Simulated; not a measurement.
# Notes on Cu2As2O7

```yaml
crystal:
  lattice:
    - [4.83026, 0.00000, 0.00000]
    - [1.12180, -5.36748, 0.00000]
    - [0.00000, 0.00000, 16.06296]
  atoms:
    - { symbol: Cu, position: [0.63163, 0.59291, 0.14268] }
    - { symbol: Cu, position: [0.77151, 0.17863, 0.25949] }
    - { symbol: As, position: [0.20067, 0.14005, 0.10854] }
    - { symbol: As, position: [0.15535, 0.61286, 0.29892] }
    - { symbol: O, position: [0.02461, 0.96816, 0.04144] }
    - { symbol: O, position: [0.90941, 0.27727, 0.17375] }
    - { symbol: O, position: [0.46758, 0.45158, 0.23769] }
    - { symbol: O, position: [0.46301, 0.98127, 0.16075] }
    - { symbol: O, position: [0.71368, 0.60505, 0.03045] }
    - { symbol: O, position: [0.93426, 0.78975, 0.23450] }
    - { symbol: O, position: [0.35776, 0.34941, 0.05811] }
```

Single point with PBE, no spin polarisation. Cutoff 420 eV, PAW datasets, 4×4×1 Γ-centred k mesh, fermi-dirac filling (width 0.1 eV).

Q: Describe some of the short contacts.

A: As–O at 1.62 Å: least valence density 1.67 e/Å³ and ELF 0.67 there. Cu–O at 1.67 Å: least valence density 1.33 e/Å³ and ELF 0.33 there. These are pseudo-fields; inside the PAW spheres they differ from the all-electron ones.

Q: Is there a gap?

A: It is a metal on this mesh, though the bands barely overlap, with about 15 states/eV a cell as the mean within 0.25 eV of the Fermi level, mostly O p (75 %) and Cu d (20 %).

Q: How is the charge shared?

A: Bader charges in e: Cu +0.92 to +1.24, As +1.39 to +2.58, O -1.10 to -0.34. In the mean As gives up most and O takes most.

Q: Where is the largest force?

A: The largest is on O6: 5.10 eV/Å, components (2.97, -2.21, -3.50). It makes 168° with the line to a nearest neighbour, Cu2 at 1.67 Å, pointing away from it.

Q: Is it stable against the elements?

A: -0.10 eV an atom against the elements' usual phases (free molecules for gases, crystals otherwise, with no correction for O₂ or N₂), so it is bound against them; other compounds may still compete. Relaxing would lower it.

Origin: a slab in vacuum, so it need not be a known compound. Caveats: the exchange-correlation potential is rough where the density is thin; many states at the Fermi level without spin polarisation, so a magnetic state may lie lower; the k mesh is coarse if the cell is a metal; atoms or cell far from equilibrium; stress is the mean over slab and vacuum.

Time and hardware: the run behind this (11 atoms in its input) needed 51 s (wall time) on 2 threads (processor not recorded). The program was a development build.
